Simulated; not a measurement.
**ThCr2Si2-type LaIr₂Si₂**

Level of theory: DFT, r²SCAN, scalar-relativistic, no spin polarisation; plane waves to 500 eV with PAW datasets, 10×10×10 k-mesh, Gaussian smearing of 0.05 eV. The datasets are the program's generated set soft_2.

```xyz
5
Lattice="-2.0639 2.0639 5.1811 2.0639 -2.0639 5.1811 2.0639 2.0639 -5.1811" Properties=species:S:1:pos:R:3 pbc="T T T"
La    0.0000    0.0000    0.0000
Ir    0.0000    2.0639    2.5905
Ir    2.0639    0.0000    2.5905
Si    0.0000    0.0000    3.8383
Si    0.0000    0.0000    6.5239
```

The start was a prototype's sites filled with these elements; the Crystallography Open Database holds the compound in this structure.

The cell has space group I4/mmm (read at 0.01 Å). In it the stress is -0.05, -0.05, 0.06, 0.00, 0.00, 0.00 GPa, so the shape isn't fully relaxed, and the largest force component 0.001 eV/Å. Each change below starts from this cell, without further relaxation. Stress is in GPa, positive in compression, in the order xx, yy, zz, yz, xz, xy; energies are counted from the cell above and are free energies with the smearing's entropy, which match forces and stress in a metal.

Task: One atom was moved along a Cartesian axis, and these forces appeared. Which atom, and about how far?
```
atom  Fx (eV/Å)      Fy      Fz
 La1      0.000   0.473  -0.078
 Ir2      0.000   0.060  -0.087
 Ir3      0.000   1.709   0.575
 Si4      0.000   0.171  -0.002
 Si5      0.000  -2.413  -0.409
```

Result: Atom 5 (Si) is moved by 0.20 Å along y; the energy changes by 233.2 meV per cell.

Task: What stress follows from an engineering strain of -1 % in yz, atoms carried along?

Result: -0.04, -0.01, 0.08, 1.30, 0.00, 0.00 GPa; the energy changes by 3.6 meV per cell.
| atom | Fx (eV/Å) | Fy | Fz |
| --- | --- | --- | --- |
| La1 | 0.000 | 0.000 | 0.000 |
| Ir2 | 0.000 | -0.079 | -0.002 |
| Ir3 | 0.000 | 0.079 | 0.002 |
| Si4 | 0.000 | 0.060 | 0.003 |
| Si5 | 0.000 | -0.060 | -0.003 |
The change of the stress over the strain gives a clamped-atom stiffness of about 130 GPa for this component.
In a harmonic crystal the energy would rise by V(½Cε² − σ₀ε), with σ₀ the stress of the unstrained cell, = 3.6 meV, which matches.

Task: All atoms and the cell are disturbed at random:
```xyz
5
Lattice="-2.0368 1.9997 5.1338 2.1182 -2.0556 5.1885 2.0278 2.0466 -5.1561" Properties=species:S:1:pos:R:3 pbc="T T T"
La    0.0762    0.0609   -0.1272
Ir    0.0793    2.1037    2.5054
Ir    1.9380   -0.0108    2.5254
Si    0.0281   -0.1854    3.8301
Si    0.0691   -0.0338    6.7548
```
Give the energy change, the stress and the forces.

Result: 1672.6 meV per cell; stress 13.77, 22.92, 15.78, 5.40, -5.87, 2.78 GPa.
```tsv
atom	Fx (eV/Å)	Fy	Fz
La1	-0.512	-0.760	1.364
Ir2	-3.214	-3.413	0.140
Ir3	3.086	1.182	1.589
Si4	-0.738	3.245	1.465
Si5	1.378	-0.253	-4.559
```

Scalar-relativistic only: spin–orbit splittings of the heavy atoms' levels are missing. The cell is a metal with an odd number of electrons, and spin polarisation wasn't tried.

Run times: 4 timed runs behind this (r2SCAN single point; inputs of 5 atoms) needed 24 to 69 s of wall time each, on 4 threads of Arm Neoverse V2. Launch command: `dft run input.yaml --threads 4 --pin off --max-ram 8192MiB --backend cpu --events-out ev --progress --plain --runs-dir out`. The hosts were shared, so the times are rough. The program was a development build.
